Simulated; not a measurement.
# ThSb: the cost of one run

Method: DFT PBE, scalar-relativistic, plane waves, PAW.

2 further runs of the same task are left out: 1 that didn't finish, 1 set aside as unsound or not needed.

### 1 The starting structure

The structure is cubic, space group F-43m (No. 216). Conventional cell: a = 7.083 Å, b = 7.083 Å, c = 7.083 Å, α = 90.00°, β = 90.00°, γ = 90.00°. Th (site symmetry -43m) has 4 Sb at 3.07 Å as nearest neighbours. Sb (site symmetry -43m) has 4 Th at 3.07 Å as nearest neighbours.

Coordinates:

```
CELL_PARAMETERS angstrom
0.00000 3.54156 3.54156
3.54156 0.00000 3.54156
3.54156 3.54156 0.00000
ATOMIC_POSITIONS crystal
Th 0.00000 0.00000 0.00000
Sb 0.25000 0.25000 0.25000
```

This cell comes from an earlier session at PBE: 44.421 Å³/atom at 0.00 GPa, on a 8×8×8 mesh.

The changes: atom 2 (Sb) moved 0.02 Å along y; atom 1 (Th) moved 0.05 Å along x; strain e4 = -0.01, atoms carried along; strain e1 = +0.01, atoms carried along; all atoms moved at random (σ = 0.03 Å), cell strained at random (1 %); all atoms moved at random (σ = 0.1 Å), cell strained at random (1 %).

### 2 Atom 2 (Sb) moved 0.02 Å along y

input.yaml

```yaml
crystal:
  lattice:
    - [0.0, 3.5415623784, 3.5415623784]
    - [3.5415623784, 0.0, 3.5415623784]
    - [3.5415623784, 3.5415623784, 0.0]
  atoms:
    - { symbol: Th, position: [0.0, 0.0, 0.0] }
    - { symbol: Sb, position: [0.2528236126, 0.2471763874, 0.2528236126] }
basis:
  ecutwfc: 420
  ecutrho_ratio: 4
kpoints:
  mp_grid: { grid: [8, 8, 8] }
hamiltonian:
  xc: pbe
scf:
  occupations: { method: gaussian, width: 0.05 }
output:
  forces: true
  stress: true
  eigenvalues: true
  write_density: true
  write_potential: true
  elf: true
  volumetric_format: npy
```

Command:

```bash
dft run input.yaml --threads 2 --pin off --max-ram 3072MiB --backend cpu --events-out ev --progress --plain --runs-dir out
```

What time and memory should one allow on 2 threads of Arm Neoverse V1, shared host?

About 13 s, with a peak of 0.48 GiB.
